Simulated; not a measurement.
## Polymorphs of Be2CdTe3

Level of theory: DFT PBE, scalar-relativistic, plane waves, PAW. All cells share a 420 eV cutoff and Γ-centred k meshes spaced at most about 0.3 Å⁻¹ (2π included). No spin polarisation.

Formation energies are uncorrected and refer to the elements' standard structures at the same level.

Temperature and zero-point effects are left out. Only the structures computed here compete, so a lower one can exist. These runs have no spin–orbit coupling, which can matter for Te. Kohn–Sham gaps at this level usually fall short of measured ones. The missing spin–orbit coupling can work the other way here. The reference form of Te is held partly by dispersion forces, which this level lacks.

Invented guesses were relaxed alike, and ends that match in structure were merged. ΔE counts from the first row. Coordination counts Te atoms around Be and Cd (those within 1.25 times the shortest such distance or 1.15 times the sum of covalent radii, 1.27 where that leaves under three). The ends were matched against large subsets of the Crystallography Open Database and the Materials Project, so a missing match doesn't prove that a structure is unreported.

```
#                         reached from  type and space group  atoms  Å³/atom  coordination  ΔE (meV/atom)  gap on mesh (eV)  in databases
1  a cell proposed by chemical analogy       Cmc2_1 (No. 36)     12     26.4    Be 4, Cd 4              0              1.95      no match
2  a cell proposed by chemical analogy         Imm2 (No. 44)      6     26.5    Be 4, Cd 4             10              1.76      no match
3  a cell proposed by chemical analogy       I-4m2 (No. 119)      6     26.7    Be 4, Cd 4             30              1.81      no match
4  a cell proposed by chemical analogy        P3m1 (No. 156)      6     26.8    Be 4, Cd 4             64              1.52      no match
```

The lowest: Space group Cmc2_1 (No. 36), orthorhombic, a = 12.614 Å, b = 7.297 Å, c = 6.893 Å. Be is surrounded by 4 Te at 2.46–2.48 Å; Cd has 4 Te at 2.84–2.85 Å; Te on a site of symmetry 1 is surrounded by 3 Be at 2.46–2.48 Å and 1 Cd at 2.85 Å; Te on a site of symmetry m is surrounded by 2 Be at 2.46 Å and 2 Cd at 2.84–2.85 Å. Its energy over the elements is −0.371 eV/atom. A negative formation energy is needed for stability but isn't enough: competing phases decide. An observed structure of this formula, if there is one, may be missing.

```
CELL_PARAMETERS angstrom
6.30712 -3.64833 0.00000
6.30712 3.64833 0.00000
0.00000 0.00000 6.89270
ATOMIC_POSITIONS crystal
Be 0.48718 0.16876 0.49964
Be 0.16876 0.48718 0.99964
Be 0.51282 0.83124 0.99964
Be 0.83124 0.51282 0.49964
Cd 0.82554 0.17446 0.00017
Cd 0.17446 0.82554 0.50018
Te 0.46318 0.16372 0.14029
Te 0.83628 0.53682 0.14029
Te 0.20716 0.79284 0.08997
Te 0.16372 0.46318 0.64029
Te 0.53682 0.83628 0.64029
Te 0.79284 0.20716 0.58996
```

The second: Space group Imm2 (No. 44), orthorhombic, a = 4.170 Å, b = 12.617 Å, c = 6.046 Å. Be is surrounded by 4 Te at 2.45–2.50 Å; around Cd lie 4 Te at 2.82–2.84 Å; around Te on a site of symmetry m lie 3 Be at 2.46–2.50 Å and 1 Cd at 2.84 Å; Te on a site of symmetry mm2 is surrounded by 2 Be at 2.45 Å and 2 Cd at 2.82 Å. Counting Te atoms around Be and Cd, the first and the second both have Be 4, Cd 4. Cells relaxed within their symmetry can be saddle points. Some structure types and database cells were kept out of the candidates from the start, so a known form may be missing.
